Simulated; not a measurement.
Band gaps on a Γ-centred 6×6×6 mesh, computed with r²SCAN (plane waves, PAW datasets (generated hard set); cutoff 700 eV), no spin polarisation, no spin–orbit coupling.

Task: Rank by gap, smallest first.
A. GaN (zinc blende, a = 4.550 Å)
B. CeO2 (fluorite, a = 5.460 Å)
C. Si (diamond, a = 5.470 Å)
D. SnTe (rock salt, a = 6.410 Å)
E. LuN (rock salt, a = 4.760 Å)
F. BaO (rock salt, a = 5.590 Å)

Result: D (0.19 eV), E (0.25 eV), C (0.94 eV), A (1.95 eV), B (2.29 eV), F (2.45 eV).

Model structures, not the usual forms at ambient conditions (metastable or hypothetical): GaN (zinc blende type). A gap read on the mesh is an upper bound of this method's gap, since the mesh can miss a band edge. Spin–orbit coupling is left out; with heavy elements it can shift the gap and split levels by tenths of an eV. Potentials made with PBE were used with another functional. Semilocal functionals give gaps that mostly lie well below measured ones.
